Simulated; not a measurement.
## SiCl2 (P-1) at 2 levels of theory

One geometry, relaxed with PBE; plane waves with PAW potentials, scalar-relativistic. No spin polarisation. Gaps are the least over mesh and band path; pressure is positive in compression.

```cif
data_structure
_symmetry_space_group_name_H-M 'P-1'
_symmetry_Int_Tables_number 2
_cell_length_a 3.5224
_cell_length_b 7.1474
_cell_length_c 8.7323
_cell_angle_alpha 74.114
_cell_angle_beta 78.481
_cell_angle_gamma 75.745
_cell_volume 202.86
loop_
_atom_site_label
_atom_site_type_symbol
_atom_site_symmetry_multiplicity
_atom_site_Wyckoff_symbol
_atom_site_fract_x
_atom_site_fract_y
_atom_site_fract_z
_atom_site_occupancy
Si1 Si 2 i 0.35562 0.18287 0.10658 1
Cl1 Cl 2 i 0.86755 0.99920 0.26866 1
Cl2 Cl 2 i 0.18004 0.42304 0.21913 1
```

```tsv
level	cutoff (eV)	k mesh	gap (eV)	pressure (GPa)
PBE	420	8×4×4	2.50	0.0
```

Question: What comes out on the same cell with LDA?

Answer:
```
level  cutoff (eV)  k mesh  gap (eV)  pressure (GPa)
  LDA          420   8×4×4      2.32            -2.0
```

The cell holds layers, chains or molecules and no dispersion correction was added, so their binding is poorly described.

Another cell of SiCl2 relaxed alike, in P-1, lies 29 meV/atom lower, so this cell isn't the stable form at this level.

The cell was found from a structure generator's guess, not taken from experiment.

Wall times with 6 atoms in the input, where recorded: PBE cell relaxation (2 runs), 13 to 55 s each; PBE single point, 63 s; LDA single point, 66 s. They ran on one thread of AMD EPYC 9R45 (Zen 5). The times give a sense of scale, and aren't a controlled comparison. The hosts were shared, and the program was a development build.
